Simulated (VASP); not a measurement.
The system is MoSe2, a slab with vacuum.

```
Mo Se
1.0
     3.30258    0.00000    0.00000
    -1.65129    2.86012    0.00000
     0.00000    0.00000   44.29545
Mo Se
2 4
Direct
  0.33333 0.66667 0.23536
  0.00000 0.00000 0.39675
  0.66667 0.33333 0.27281
  0.66667 0.33333 0.19795
  0.66667 0.33333 0.43417
  0.66667 0.33333 0.35931
```

The cell was built by a generator and needn't be a form met in nature.

Base run:

* Program: VASP 6.6.1
* Functional: PBE
* Potentials or basis: VASP PAW PBE potentials, release 64 (Mo_sv, Se)
* Cutoff: 520 eV
* k mesh: 6 × 6 × 1
* Occupations: gaussian, width 0.01 eV
* Spin: no spin polarisation

Its results: band gap on the k mesh 1.48 eV, direct; largest force 0.327 eV/Å.

Q: The run is repeated on the same cell with these changes: functional from PBE to r2SCAN; further incar settings from ALGO = Fast; EDIFF = 1e-06; NBANDS = 35 to ALGO = Normal; EDIFF = 1e-06; NBANDS = 35. What comes out?

A: Band gap on the k mesh 1.56 eV, indirect (least direct gap 1.58 eV); largest force 0.064 eV/Å.

Caveats: the PAW data sets were made with another functional, which shifts forces and pressure a little (some runs).

A k mesh can miss the band edges.

Wall-clock times with 6 atoms in the input: PBE single point, 2.2 min; r2SCAN single point, 8.5 min. They ran on one MPI rank of Intel Xeon 6975P-C (Granite Rapids). Launch command: `mpirun -np 1 vasp_std > vasp.out`. Each time covers all that its run computed. The hosts were shared with other jobs.
